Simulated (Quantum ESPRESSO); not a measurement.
A run of Quantum ESPRESSO 7.5 is set up as follows.

Contents of pw.in:

```
&CONTROL
  calculation = 'scf'
  prefix = 'pwscf'
  outdir = './tmp'
  pseudo_dir = './pseudo'
  tprnfor = .true.
  tstress = .true.
  disk_io = 'low'
/
&SYSTEM
  ibrav = 0
  nat = 5
  ntyp = 2
  ecutwfc = 45
  ecutrho = 360
  nbnd = 21
  input_dft = 'pw86pbe'
  occupations = 'smearing'
  smearing = 'mv'
  degauss = 0.01469973
  vdw_corr = 'grimme-d3'
  dftd3_version = 3
/
&ELECTRONS
  conv_thr = 1d-09
  electron_maxstep = 120
  mixing_beta = 0.5
/
ATOMIC_SPECIES
As    74.9216 as_pbesol_v1.uspp.F.UPF
S     32.0600 s_pbesol_v1.4.uspp.F.UPF
CELL_PARAMETERS bohr
  -3.5863202551    5.0579778094   11.1406905447
   3.5863202551   -5.0579778094   11.1406905447
   3.5863202551    5.0579778094  -11.1406905447
ATOMIC_POSITIONS bohr
As     0.0000000000    5.0579778094    3.5876078331
As     3.5863202551    0.0000000000    7.5530827116
S      0.0000000000    0.0000000000   11.1406905447
S      0.0000000000    0.0000000000    4.0201683162
S      0.0000000000    0.0000000000   18.2612127733
K_POINTS automatic
9 9 9 0 0 0
```

pp_density.in

```
&INPUTPP
  prefix = 'pwscf'
  outdir = './tmp'
  filplot = 'density.dat'
  plot_num = 0
/
&PLOT
  nfile = 1
  filepp(1) = 'density.dat'
  iflag = 3
  output_format = 6
  fileout = 'density.cube'
/
```

The input pp_potential.in:

```
&INPUTPP
  prefix = 'pwscf'
  outdir = './tmp'
  filplot = 'potential.dat'
  plot_num = 11
/
&PLOT
  nfile = 1
  filepp(1) = 'potential.dat'
  iflag = 3
  output_format = 6
  fileout = 'potential.cube'
/
```

pp_potential_ks.in

```
&INPUTPP
  prefix = 'pwscf'
  outdir = './tmp'
  filplot = 'potential_ks.dat'
  plot_num = 1
/
&PLOT
  nfile = 1
  filepp(1) = 'potential_ks.dat'
  iflag = 3
  output_format = 6
  fileout = 'potential_ks.cube'
/
```

Potentials or basis: GBRV 1.5 PBEsol.

The run is started by

```console
$ OMP_NUM_THREADS=1 pw.x -in pw.in > pw.out
$ OMP_NUM_THREADS=1 pp.x -in pp_density.in > pp_density.out
$ OMP_NUM_THREADS=1 pp.x -in pp_potential.in > pp_potential.out
$ OMP_NUM_THREADS=1 pp.x -in pp_potential_ks.in > pp_potential_ks.out
```

Estimate the band gap on the k mesh.

none (metal or under the smearing width).

Predict the pressure.

-5.0 GPa.

Stress tensor (GPa, compression positive):
```
-5.53  0.00  0.00
 0.00 -3.96  0.00
 0.00  0.00 -5.63
```

Caveat: the potentials were made for another functional, which shifts forces and pressure; pairwise dispersion overbinds metals, which lowers pressure and volume.

The Quantum ESPRESSO run behind this (5 atoms in its input) took 2.7 min of wall time on one thread of AMD EPYC 9R45 (Zen 5). The host was shared with other jobs, which can slow a run.
